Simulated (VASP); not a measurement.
**A VASP 6.6.1 relaxation on YN**

INCAR

```
EDIFFG = -5E-3
EDIFF = 1E-7
GGA = PS
NBANDS = 15
SIGMA = 0.02
NELM = 120
NSW = 40
LREAL = .FALSE.
ISMEAR = -1
LCHARG = .FALSE.
IBRION = 2
ISIF = 3
LASPH = .TRUE.
ENCUT = 600
LWAVE = .FALSE.
PREC = Accurate
```

KPOINTS

```
KPOINTS created by Atomic Simulation Environment
0
Monkhorst-Pack
8 8 8
0 0 0
```

POSCAR

```
Y  N
 1.0000000000000000
     0.0000000000000000    2.4531870892227805    2.4531870892227805
     2.4531870892227805    0.0000000000000000    2.4531870892227805
     2.4531870892227805    2.4531870892227805    0.0000000000000000
 Y   N
   1   1
Cartesian
 -0.0000000000000000  0.0000000000000000  0.0000000000000000
  2.4531870892227805  2.4531870892227805  2.4531870892227805
```

The recommended PBE PAW datasets give the neutral cell 16 valence electrons.

Command

```
mpirun -np 1 vasp_std
```

Task: How does this run end, and what does it give?

Result: It converged. Results: relaxed cell vector lengths 3.432, 3.432, 3.432 Å; relaxed cell volume 28.59 Å³.

OSZICAR

```
N       E                     dE             d eps       ncg     rms          rms(c)
DAV:   1     0.553897944488E+02    0.55390E+02   -0.92085E+03  1800   0.120E+03
DAV:   2    -0.191487180554E+02   -0.74539E+02   -0.67327E+02  2480   0.245E+02
DAV:   3    -0.224447252571E+02   -0.32960E+01   -0.32688E+01  2393   0.441E+01
DAV:   4    -0.225065203136E+02   -0.61795E-01   -0.61786E-01  2074   0.586E+00
DAV:   5    -0.225074245628E+02   -0.90425E-03   -0.90424E-03  2320   0.610E-01    0.312E+01
DAV:   6    -0.194091166209E+02    0.30983E+01   -0.78353E+00  2066   0.240E+01    0.326E+01
DAV:   7    -0.191634358992E+02    0.24568E+00   -0.55322E-01  2290   0.652E+00    0.234E+01
DAV:   8    -0.191435664953E+02    0.19869E-01   -0.29305E-01  2616   0.464E+00    0.947E+00
DAV:   9    -0.191184634208E+02    0.25103E-01   -0.39880E-02  2367   0.198E+00    0.172E+00
DAV:  10    -0.191188957826E+02   -0.43236E-03   -0.36851E-03  1968   0.542E-01    0.411E-01
...
DAV:   3    -0.191286130456E+02    0.19382E-01   -0.85151E-02  2954   0.193E+00    0.170E+00
DAV:   4    -0.191300697565E+02   -0.14567E-02   -0.57315E-03  2650   0.553E-01    0.115E+00
DAV:   5    -0.191342881138E+02   -0.42184E-02   -0.36439E-03  2950   0.355E-01    0.924E-02
DAV:   6    -0.191344170590E+02   -0.12895E-03   -0.35227E-04  2657   0.112E-01    0.649E-02
DAV:   7    -0.191345230350E+02   -0.10598E-03   -0.18148E-04  2854   0.873E-02    0.742E-03
DAV:   8    -0.191345249142E+02   -0.18793E-05   -0.10082E-05  1849   0.226E-02    0.406E-03
DAV:   9    -0.191345245139E+02    0.40036E-06   -0.31128E-07  1947   0.528E-03    0.299E-03
DAV:  10    -0.191345248015E+02   -0.28759E-06   -0.74182E-08  1522   0.265E-03    0.459E-04
DAV:  11    -0.191345248155E+02   -0.14020E-07   -0.27801E-09  1054   0.459E-04
   3 F= -.19134525E+02 E0= -.19134525E+02  d E =-.156436E-01
```

Standard output (part)

```
POSCAR found type information on POSCAR Y N
 POSCAR found :  2 types and       2 ions
 LDA part: xc-table for (Slater+PW92), standard interpolation
 POSCAR, INCAR and KPOINTS ok, starting setup
 WAVECAR not read
 entering main loop
 curvature:   0.00 expect dE= 0.000E+00 dE for cont linesearch  0.000E+00
 search vector abs. value=  0.658E-01
 bond charge predicted
 trial-energy change:    0.006346  1 .order    0.008208   -0.065843    0.082259
 bond charge predicted
 curvature:  -0.22 expect dE=-0.859E-06 dE for cont linesearch -0.859E-06
 trial: gam=-0.00761 g(F)=  0.122E-59 g(S)=  0.387E-05 ort = 0.505E-03 (trialstep = 0.893E+00)
 search vector abs. value=  0.327E-09
 reached required accuracy - stopping structural energy minimisation
```

```tsv
ionic step	ΔE (meV/atom)	volume (Å³)	largest force (eV/Å)	pressure (GPa)	electronic steps
1	0.0	29.53	0.000	-5.18	14
2	3.2	27.54	0.000	6.93	11
3	-7.8	28.59	0.000	-0.04	11
```

The shifted mesh misses Γ, so a band edge there is missed.

On sound settings the PBEsol relaxation ends at 28.61 Å³.

The VASP run behind this (2 atoms in its input) took 93 s (wall time) on one MPI rank of Intel Xeon Platinum 8488C. The host was shared with other jobs, which can slow a run.
